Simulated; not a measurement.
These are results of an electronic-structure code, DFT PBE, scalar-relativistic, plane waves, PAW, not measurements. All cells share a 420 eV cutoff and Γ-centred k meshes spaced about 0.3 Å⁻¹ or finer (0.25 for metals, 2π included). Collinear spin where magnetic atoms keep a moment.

These are static total energies at zero pressure.

Two relaxed structures of Be₃NiS₄:

A. (no moments)

```cif
data_structure
_symmetry_space_group_name_H-M 'Pm-3m'
_symmetry_Int_Tables_number 221
_cell_length_a 4.6513
_cell_length_b 4.6513
_cell_length_c 4.6513
_cell_angle_alpha 90.000
_cell_angle_beta 90.000
_cell_angle_gamma 90.000
_cell_volume 100.63
loop_
_atom_site_label
_atom_site_type_symbol
_atom_site_symmetry_multiplicity
_atom_site_Wyckoff_symbol
_atom_site_fract_x
_atom_site_fract_y
_atom_site_fract_z
_atom_site_occupancy
Be1 Be 3 c 0.50000 0.00000 0.50000 1
Ni1 Ni 1 a 0.00000 0.00000 0.00000 1
S1 S 1 b 0.50000 0.50000 0.50000 1
S2 S 3 d 0.50000 0.00000 0.00000 1
```

B. (ferromagnetic moments up to 1.2 μB)

```cif
data_structure
_symmetry_space_group_name_H-M 'P-43m'
_symmetry_Int_Tables_number 215
_cell_length_a 4.9587
_cell_length_b 4.9587
_cell_length_c 4.9587
_cell_angle_alpha 90.000
_cell_angle_beta 90.000
_cell_angle_gamma 90.000
_cell_volume 121.93
loop_
_atom_site_label
_atom_site_type_symbol
_atom_site_symmetry_multiplicity
_atom_site_Wyckoff_symbol
_atom_site_fract_x
_atom_site_fract_y
_atom_site_fract_z
_atom_site_occupancy
Be1 Be 3 c 0.50000 0.50000 0.00000 1
Ni1 Ni 1 a 0.00000 0.00000 0.00000 1
S1 S 4 e 0.25944 0.25944 0.25944 1
```

**Question.** Which would you expect to be lower, and how large is the difference?

**Answer.** B is lower, by 0.34 eV/atom. A has Be and Ni ordered on rock salt sites, space group Pm-3m (No. 221), 12.6 Å³/atom and no gap on its mesh; B has Be and Ni ordered on zinc blende sites, space group P-43m (No. 215), 15.2 Å³/atom and no gap. Counting S atoms around Be and Ni (those within 1.25 times the shortest such distance or 1.15 times the sum of covalent radii), A has Be 6, Ni 6 and B has Be 4, Ni 4. Their magnetic states differ too, which can make part of the margin. The lower one is the more open, so pressure narrows the difference. In A, Be is surrounded by 6 S at 2.33 Å; Ni is surrounded by 6 S at 2.33 Å; around S on a site of symmetry m-3m lie 6 Be at 2.33 Å; 1 more site not described. In B, around Be lie 4 S at 2.12 Å; around Ni lie 4 S at 2.23 Å; S has 3 Be at 2.12 Å and 1 Ni at 2.23 Å. Both come from trial cells of a structure search.

No Hubbard U is applied to the 3d shell of Ni. The magnetic state reached may not be the lowest. Trial moments fell under 0.15 μB along the way in Pm-3m; another start might hold them. With atoms moved at random, B came back. A had no clear such test and can be a saddle point. Some structure types and database cells were kept out of the candidates from the start, so a known form may be missing.

Wall time of the runs, where recorded: PBE cell relaxation (3 runs, 8 atoms), 5.8 to 32 s each on one thread; PBE phonon run, 4 min on 3 threads. They ran on Intel Xeon 6975P-C (Granite Rapids). Launch command of the longest: `dft run input.yaml --threads 3 --pin off --max-ram 7680MiB --backend cpu --events-out ev --progress --plain --runs-dir out`. The times give a sense of scale, and aren't a controlled comparison. The hosts were shared, and the program was a development build.
